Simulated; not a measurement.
**CoC₂Se₂N₂, single run**

Input:

```yaml
crystal:
  lattice:
    - [3.864261, 0.0, 0.0]
    - [0.190736, -6.288746, 0.0]
    - [0.0, 0.0, 13.122623]
  atoms:
    - { symbol: Co, position: [0.934827, 0.021519, 0.046186], spin: 2.0 }
    - { symbol: C, position: [0.403283, 0.930482, 0.25923] }
    - { symbol: C, position: [0.91756, 0.358486, 0.234672] }
    - { symbol: "N", position: [0.395929, 0.01797, 0.334282] }
    - { symbol: "N", position: [0.924859, 0.260546, 0.155353] }
    - { symbol: Se, position: [0.432135, 0.805812, 0.141974] }
    - { symbol: Se, position: [0.895525, 0.476691, 0.351105] }
kpoints:
  mp_grid: { grid: [5, 3, 1], shift: [0.0, 0.0, 0.0] }
magnetization:
  spin_polarized: true
scf:
  occupations: { method: fermi_dirac }
  algorithm: density_mixing
hamiltonian:
  pseudopotentials: { kind: paw }
  xc: lda
basis:
  ecutwfc: 420
output:
  forces: true
  stress: true
  eigenvalues: true
```

Run with:

```bash
dft run input.yaml --threads 1 --pin off --max-ram 2560MiB --backend cpu --events-out ev --progress --plain --runs-dir out
```

Origin of the cell: a slab in vacuum, so it need not be a known compound.

The smearing width isn't typed, so it takes its default of 0.1 eV.

Output (shortened):

```
Pseudopotentials: kind: paw
Pseudopotential: Co, paw, valence charge 17, recommended cutoff 420 eV (normal), Co.paw
Pseudopotential: C, paw, valence charge 4, recommended cutoff 420 eV (normal), C.paw
Pseudopotential: N, paw, valence charge 5, recommended cutoff 420 eV (normal), N.paw
Pseudopotential: Se, paw, valence charge 16, recommended cutoff 420 eV (normal), Se.paw
Functional definition: SPW92
  exchange = slater_x
  correlation = pw_c
Crystal: 7 atoms, lattice volume = 318.898 Å³
Basis set: ecut = 420 eV, 6259 PW (Γ)
Bands: 42, of which v1, the nominal top of the filled ones, is band 34 counted from 1 (33 counted from 0)
Symmetry: 1 space group operations
Space group: P1 (ITA 1), of the structure as read, at distance tolerance 6.8e-5 Å
Magnetic group: BNS 1.1 (UNI 1), of the structure as read, at distance tolerance 6.8e-5 Å
[… 14 lines left out …]
Initial density: superposition of atomic densities (neutral atoms: chi_scale 0, normalization atom)
Starting moments: Σ|m| = 2 μB on 1 of 7 sites
Functional: x = slater, c = lda
SCF iter   1: F=—  HF=-17060.459410 eV  Δρ=4.12e-2  dr2=2.26e1  dr2_m=1.54e0  M=2.996 μB ∫|m|=3.022 μB
SCF iter   2: F=—  HF=-17055.952349 eV  Δρ=2.33e-2  dr2=4.40e0  dr2_m=4.44e-1  M=2.943 μB ∫|m|=2.971 μB  defer=18
SCF iter   3: F=—  HF=-17055.145483 eV  Δρ=7.10e-3  dr2=4.32e-1  dr2_m=1.78e-2  M=2.765 μB ∫|m|=2.804 μB  defer=19
SCF iter   4: F=—  HF=-17055.162413 eV  Δρ=4.46e-3  dr2=7.70e-2  dr2_m=2.67e-2  M=2.717 μB ∫|m|=2.766 μB  defer=19
SCF iter   5: F=—  HF=-17055.185777 eV  Δρ=2.69e-3  dr2=1.46e-2  dr2_m=1.55e-2  M=2.708 μB ∫|m|=2.768 μB  defer=18
SCF iter   6: F=—  HF=-17055.195791 eV  Δρ=1.49e-3  dr2=3.68e-3  dr2_m=3.71e-3  M=2.715 μB ∫|m|=2.781 μB  defer=18
SCF iter   7: F=—  HF=-17055.197554 eV  Δρ=4.60e-4  dr2=2.42e-4  dr2_m=4.94e-4  M=2.713 μB ∫|m|=2.785 μB  defer=18
SCF iter   8: F=—  HF=-17055.197801 eV  Δρ=1.32e-4  dr2=2.08e-4  dr2_m=6.19e-6  M=2.715 μB ∫|m|=2.790 μB  defer=18
SCF iter   9: F=—  HF=-17055.197817 eV  Δρ=9.42e-5  dr2=1.80e-4  dr2_m=5.05e-7  M=2.714 μB ∫|m|=2.790 μB  defer=18
SCF iter  10: F=—  HF=-17055.197795 eV  Δρ=3.31e-5  dr2=2.09e-5  dr2_m=2.98e-7  M=2.714 μB ∫|m|=2.791 μB  defer=18
SCF iter  11: F=—  HF=-17055.197795 eV  Δρ=1.19e-5  dr2=9.08e-7  dr2_m=1.55e-7  M=2.715 μB ∫|m|=2.791 μB  defer=18
SCF iter  12: F=—  HF=-17055.197794 eV  Δρ=2.45e-6  dr2=6.24e-8  dr2_m=5.21e-9  M=2.715 μB ∫|m|=2.792 μB  defer=18
SCF iter  13: F=—  HF=-17055.197794 eV  Δρ=6.05e-6  dr2=1.90e-7  dr2_m=1.82e-8  M=2.715 μB ∫|m|=2.792 μB  defer=18
SCF iter  14: F=-17055.197794 eV  HF=-17055.197794 eV  Δρ=9.25e-7  dr2=3.98e-9  dr2_m=1.04e-9  M=2.715 μB ∫|m|=2.792 μB
SCF iter  15: F=-17055.197794 eV  HF=-17055.197794 eV  Δρ=3.97e-7  dr2=7.67e-10  dr2_m=1.15e-10  M=2.715 μB ∫|m|=2.792 μB
SCF iter  16: F=-17055.197794 eV  HF=-17055.197794 eV  Δρ=1.60e-7  dr2=2.36e-10  dr2_m=1.77e-11  M=2.715 μB ∫|m|=2.792 μB
SCF 1 converged in 16 iterations: F = -17055.197794 eV  dr2 = 2.36e-10
SCF converged after 16 iterations
an eigenvalue changed by more than its tolerance at an iteration that met the thresholds in force, so the SCF went on 1 time: the last check found none over its tolerance
Magnetization: 2.7150 μB (34.8575 up, 32.1425 down)
Absolute magnetization: 2.7785 μB (∫|ρ↑−ρ↓|, with the PAW one-centre terms)
Spin contamination: 0.0422 ħ² per cell (⟨S²⟩ above its minimum at these occupations)
Per-site moments (μB) at R_I (Å): [(1.976284, 0.856553), (-0.002477, 0.465382), (-0.001328, 0.498914), (0.013408, 0.465382), (0.046527, 0.498914), (0.037725, 0.713279), (0.038558, 0.701372)]
Free energy (F): -17055.197794 eV
Harris-Foulkes:  -17055.197794 eV  (|F-HF|=2.04e-10)
Internal energy: -17055.024485 eV  (E = F + TS)
E sigma→0 (E₀):  -17055.111140 eV
Entropy (-TS):   -0.173309 eV (-24.758 meV/atom)
Fermi energy:    -1.195362 eV
--- Per-component energies (eV) ---
  E_band       = -1793.620694
  E_kinetic    = 1109.978386
  E_local      = -24023.416095  (includes V_loc(G=0)·N_el)
  E_nonlocal   = -545.130708
  E_hartree    = 11223.182995
  E_xc         = -561.815447
  E_vxc        = -649.482562  (∫ρ·V_xc dr)
  E_paw        = -5535.277774  (= ΣΔE_a)
  E_vpaw       = -131.935712  (= ΣTr[D̂ρ^β])
  E_aug_tail   = -0.000990  (compensation charges beyond the density's cutoff)
  E_ewald      = 1272.316419
  E_core_change = 5.138728  (= ΣΔE_core)
  E_smearing   = -0.173309  (= −TS)
  Σ components = -17055.197794   (vs F -17055.197794, Δ=0.00e0)
--- Forces (eV/Å), atoms counted from 1 ---
  atom   1  Co     0.023322    -0.586582     3.757182
  atom   2  C      0.091367     0.471906    -1.967608
  atom   3  C     -0.053081     2.132735    -3.134426
  atom   4  N     -0.086229    -1.945252     3.952429
  atom   5  N     -0.032727     0.049700     0.088340
  atom   6  Se     0.046525     0.540743    -3.592678
  atom   7  Se     0.010809    -0.663262     0.896808
  max |Σ_I F_I| component: 4.78e-5 eV/Å
--- Stress (GPa, compression-positive) ---
       -2.112930       0.180437      -0.073808
        0.180437      -0.972749      -1.338133
       -0.073808      -1.338133       0.381568
  P = ⅓ Tr σ = -0.9014 GPa (-9.014 kbar)
```

Caveats: no dipole correction across the slab; one start, so the magnetic state may not be the lowest; stress and pressure are means over slab and vacuum; the k mesh is coarse if the cell is a metal.

The run took 46 s of wall time on 1 CPU thread(s) of a shared host, from the program's own first density.
